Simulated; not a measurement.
# Forms of HfTe2W2: one energy to predict

Method: DFT PBE, scalar-relativistic, plane waves, PAW. All cells share a 420 eV cutoff and Γ-centred k meshes spaced at most about 0.3 Å⁻¹ (about 0.25 or finer for metals, 2π included). No spin polarisation.

These are static total energies at zero pressure. Rows are sorted by volume; energies count from the lowest form computed. Coordination counts Te atoms around Hf and W (those within 1.25 times the shortest such distance or 1.15 times the sum of covalent radii; the shortest distance is added where it is long for a bond). The table shows 5 of 6 forms computed.

| row | form | source | atoms | coordination | V (Å³/atom) | gap on mesh (eV) | ΔE (meV/atom) |
| --- | --- | --- | --- | --- | --- | --- | --- |
| 1 | I4/mmm | invented | 5 | Hf 8, W 4 | 22.6 | 0 | 470 |
| 2 | P4/mmm | invented | 5 | Hf 8, W 4 | 22.8 | 0 | 569 |
| 3 | P4mm | invented | 5 | Hf 4, W 1 | 23.8 | 0 | ? |
| 4 | P-3m1 | invented | 5 | Hf 2 from 4.2 Å, W 3 | 25.0 | 0 | 0 |
| 5 | P-3m1 | invented | 5 | Hf 6, W 4 | 27.1 | 0 | 229 |

The cell of row 3:

```
Hf Te W
1.0
     4.06521    0.00000    0.00000
     0.00000    4.06521    0.00000
     0.00000    0.00000    7.20835
Hf Te W
1 2 2
Direct
  0.50000 0.50000 0.78995
  0.50000 0.00000 0.46329
  0.00000 0.50000 0.46329
  0.50000 0.00000 0.07250
  0.00000 0.50000 0.07250
```

Q: How far above the lowest form does the open row lie?

A: 0.63 eV/atom, which puts it above row 2, the highest in the table. Counting Te atoms around Hf and W, row 3 has Hf 4, W 1 and the lowest form (row 4) has Hf 2 from 4.2 Å, W 3. Row 3 holds Te–Te nets (shortest 2.87 Å); in the lowest form (row 4) the shortest Te–Te distance is 3.28 Å, near bonding range too.

An observed structure of this formula, if there is one, may be missing.

No dispersion correction is applied, so the spacing and binding between layers, chains or molecules are poorly described (P-3m1 at 25.0 Å³/atom, P-3m1 at 27.1 Å³/atom), and this can change margins and order among such cells. These runs have no spin–orbit coupling, which can matter for Hf, Te and W. Cells relaxed within their symmetry can be saddle points. Some structure types and database cells were kept out of the candidates from the start, so a known form may be missing.
